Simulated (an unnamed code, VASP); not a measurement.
VH in VASP and in the unnamed code

Contents of INCAR:

```
SYSTEM = VH
  ALGO = Normal
  EDIFF = 1E-6
  EDIFFG = -0.04
  ENCUT = 600
  GGA = PE
  IBRION = 2
  ISIF = 3
  ISMEAR = 0
  LASPH = .True.
  LCHARG = .False.
  LREAL = .False.
  LWAVE = .False.
  NELM = 100
  NSW = 90
  PREC = Accurate
  SIGMA = 0.1
```

File KPOINTS:

```
k-points
0
Gamma
  6 6 6
  0 0 0
```

File POSCAR:

```
VH
1.0
    2.9041546939      0.0000000000      0.0000000000
    0.0000000000      2.9041546939      0.0000000000
    0.0000000000      0.0000000000      3.6696519910
V H
2 2
Direct
    0.0000000000      0.5000000000      0.2351000000
    0.5000000000      0.0000000000      0.7649000000
    0.0000000000      0.0000000000      0.0000000000
    0.5000000000      0.5000000000      0.0000000000
```

Input for the unnamed code:

```yaml
crystal:
  lattice:
    - [2.9041546939, 0.0, 0.0]
    - [0.0, 2.9041546939, 0.0]
    - [0.0, 0.0, 3.669651991]
  atoms:
    - { symbol: V, position: [0.0, 0.5, 0.2351] }
    - { symbol: V, position: [0.5, 0.0, 0.7649] }
    - { symbol: H, position: [0.0, 0.0, 0.0] }
    - { symbol: H, position: [0.5, 0.5, 0.0] }
basis:
  ecutwfc: 420
kpoints:
  mp_grid: { grid: [6, 6, 6] }
hamiltonian:
  xc: pbe
scf:
  occupations: { method: gaussian, width: 0.1 }
  lower_state_search: "off"
output:
  forces: true
  stress: true
  eigenvalues: true
relax:
  adjacent_minimum: "off"
  f_tol: 0.04
  max_steps: 70
  cell: { stress_tol: 0.4 }
```

Alike in both runs: task relaxation of cell and atoms; functional PBE; k mesh 6 × 6 × 6; occupations gaussian, width 0.1 eV; no spin polarisation.

|  | VASP | unnamed code |
| --- | --- | --- |
| version | VASP 6.6.1 | unnamed code |
| potentials or method | VASP PAW PBE potentials, release 64 (V_sv, H) | scalar-relativistic, plane waves, PAW |
| plane-wave cutoff (eV) | 600 | 420 |
| valence electrons in the cell | 28 | 28 |

|  | VASP | unnamed code | unnamed code less VASP |
| --- | --- | --- | --- |
| gap on the k mesh at the Fermi level, each at its own relaxed structure (eV) | none | none | - |
| relaxed volume (Å³/atom) | 7.88 | 7.88 | 0.000 |
| relaxed cell length with the largest relative difference (Å) | 3.150 | 3.153 | +0.0036 |
| energy change over the relaxation (meV/atom) | -212 | -209 | +3.1 |

A gap of «none» marks a metal or a gap that the smearing closes.

Caveats: the k mesh is coarse (spacing up to 0.36 Å⁻¹), so the values aren't converged.

How long it took:

- unnamed code: 12 s of wall time on 1 thread of an Arm Neoverse V2, started by `dft run input.yaml --threads 1 --pin off --max-ram 2560MiB --backend cpu --events-out ev --progress --plain --runs-dir out`.

Each time is that of a single run on a shared host, so it is rough. The unnamed code's time covers its whole relaxation, of 9 steps. The unnamed code was a development build. These times show the scale of the cost.
